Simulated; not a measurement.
Wanted: the native input for a run.

| Property | Result |
| --- | --- |
| Task | relaxation of cell and atoms |
| Functional | HSE06 |
| Potentials or basis | built-in PAW |
| Cutoff | 420 eV (not typed: the program's choice for these potentials) |
| k mesh | 5 × 5 × 4 |
| Occupations | fermi-dirac, width 0.05 eV |
| Spin | no spin polarisation |

Crystal: IrRu.

```
Ru Ir
1.0
     2.75769    0.00000    0.00000
     0.00000    2.75769    0.00000
     0.00000    0.00000    3.89974
Ru Ir
1 1
Direct
  0.00000 0.00000 0.00000
  0.50000 0.50000 0.50000
```

The cell was built by a generator and needn't be a form met in nature.

The input as run:

input

```
crystal:
  lattice:
    - [2.75768628, 0.0, 0.0]
    - [0.0, 2.75768628, 0.0]
    - [0.0, 0.0, 3.89973641]
  atoms:
    - { symbol: Ru, position: [0.0, 0.0, 0.0] }
    - { symbol: Ir, position: [0.5, 0.5, 0.5] }
hamiltonian:
  xc: hse06
  pseudopotentials: { kind: paw }
kpoints:
  mp_grid: { grid: [5, 5, 4] }
scf:
  occupations: { method: fermi_dirac, width: 0.05 }
output:
  forces: true
  stress: true
  eigenvalues: true
  write_density: true
  write_potential: true
  elf: true
  volumetric_format: npy
relax:
  f_tol: 0.01
  max_steps: 40
  cell: { stress_tol: 0.05 }
```

It gave:

The relaxed volume is 13.57 Å³/atom and the relaxed cell is a = 2.662 Å, b = 2.662 Å, c = 3.830 Å, α = 90.00°, β = 90.00°, γ = 90.00°. The space group after relaxing (to 0.05 Å) is P4/mmm (No. 123). The energy gained by relaxing is 118.0 meV/atom. The ionic steps are 9 and the pressure after relaxing is 0.0 GPa. The band gap on the k mesh is none (metal or under the smearing width).

Caveat: the k mesh is coarse (spacing up to 0.46 Å⁻¹), so the values aren't converged, least of all with exact exchange; the plane-wave basis is chosen anew once the cell has moved, so the energies of steps on either side of that aren't comparable; the PAW data sets come from PBE, with cores solved anew for the run's functional, which leaves a small shift of forces and pressure.

It took 96 s on 1 × NVIDIA H100 80GB HBM3 with 2 threads of AMD EPYC 7R13 Processor (Zen 3), on a shared host, peak memory 1.9 GiB.
